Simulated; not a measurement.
Level of theory: DFT PBE, scalar-relativistic, plane waves, PAW. All cells share a 420 eV cutoff and Γ-centred k meshes spaced at most about 0.3 Å⁻¹ (about 0.25 or finer for metals, 2π included). Spin is collinear in cells that carry moments; the others ran without spin or lost their moments.

All energies are static (0 K, no zero-point motion).

**Question.** Order these relaxed structures of B2Sb3Os by energy, lowest first, with the energy over the lowest of them.
1.
(no moments)
```
B Sb Os
1.0
     3.29484    0.00000    0.00000
     0.00000    3.29484    0.00000
     0.00000    0.00000   10.44311
B Sb Os
2 3 1
Direct
  0.00000 0.00000 0.42093
  0.00000 0.00000 0.57907
  0.50000 0.50000 0.16068
  0.50000 0.50000 0.50000
  0.50000 0.50000 0.83932
  0.00000 0.00000 0.00000
```

2.
(parallel moments up to 1.5 μB)
```
B Sb Os
1.0
     6.37250    0.00000    0.00000
    -3.18625    5.51875    0.00000
     0.00000    0.00000    3.16552
B Sb Os
2 3 1
Direct
  0.66667 0.33333 0.00000
  0.33333 0.66667 0.00000
  0.50000 0.00000 0.50000
  0.50000 0.50000 0.50000
  0.00000 0.50000 0.50000
  0.00000 0.00000 0.00000
```

3.
(no moments)
```
B Sb Os
1.0
     4.88939    0.00000    0.00000
     0.00000    4.88939    0.00000
     0.00000    0.00000    4.42860
B Sb Os
2 3 1
Direct
  0.50000 0.50000 0.00000
  0.00000 0.00000 0.00000
  0.00000 0.50000 0.00000
  0.50000 0.00000 0.00000
  0.50000 0.50000 0.50000
  0.00000 0.00000 0.50000
```

**Answer.** 3 (0 meV/atom), 1 (27 meV/atom), 2 (610 meV/atom). Forms: cell 3 P4/mmm; cell 1 P4/mmm; cell 2 P6/mmm. Cell 1 holds B–B pairs (shortest 1.65 Å) (bonds between like non-metal atoms; other contacts aren't counted). All come from invented guesses. The lowest form computed isn't among them: it has space group P-4m2 (No. 115), 20.6 Å³/atom and lies 277 meV/atom below the best shown. Even the lowest of the cells shown lies +1.01 eV/atom against the elements.

For metals, differences of a few meV/atom aren't resolved. Weakly bound directions are ill-defined at this level, which has no dispersion term (P4/mmm at 18.9 Å³/atom), and this can change margins and order among such cells. Spin–orbit coupling, which can matter for Os and Sb, is left out. The magnetic state reached may not be the lowest. Cells relaxed within their symmetry can be saddle points. Some structure types and database cells were kept out of the candidates from the start, so a known form may be missing.
